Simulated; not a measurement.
Level of theory: DFT PBE, scalar-relativistic, plane waves, PAW. All cells share a 420 eV cutoff and Γ-centred k meshes spaced at most about 0.3 Å⁻¹ (about 0.25 or finer for metals, 2π included). No spin polarisation in the final relaxations.

All energies are static (0 K, no zero-point motion). All come from trial cells, and lower structures may exist.

Task: Which of these relaxed structures of RbSb₂ is the lowest in energy?
A.

```xyz
3
Lattice="4.3501 0.0000 0.0000 0.0000 4.3501 0.0000 0.0000 0.0000 6.3472" Properties=species:S:1:pos:R:3 pbc="T T T"
Rb    0.0000    0.0000    3.1736
Sb    2.1751    0.0000    0.0000
Sb    0.0000    2.1751    0.0000
```

B.

```xyz
3
Lattice="2.1787 -6.3845 0.0000 2.1787 6.3845 0.0000 0.0000 0.0000 4.7770" Properties=species:S:1:pos:R:3 pbc="T T T"
Rb    2.1787    0.0000    2.3885
Sb    1.0893    3.1923    3.8550
Sb    1.0893   -3.1923    0.9220
```

Result: A. It has space group P4/mmm (No. 123); the next, B, with space group C222 (No. 21), lies 25 meV/atom higher. Counting Sb atoms around Rb (those within 1.25 times the shortest such distance or 1.15 times the sum of covalent radii, 1.27 where that leaves under three), the lowest has Rb 8 and the next has Rb 4. The next holds Sb–Sb chains (shortest 2.85 Å); in the lowest the shortest Sb–Sb distance is 3.08 Å, near bonding range too.

These runs have no spin–orbit coupling, which can matter for Sb. Cells relaxed within their symmetry can be saddle points. Some structure types and database cells were kept out of the candidates from the start, so a known form may be missing.

Run times: of two of the runs behind this (PBE cell relaxation; inputs of 3 atoms), the shorter took 60 s of wall time and the longer 7.1 min, on one thread of Intel Xeon at 2.7 GHz. Launch command: `dft run input.yaml --threads 1 --pin off --max-ram 2560MiB --backend cpu --events-out ev --progress --plain --runs-dir out`. The hosts were shared with other jobs. The program was a development build.
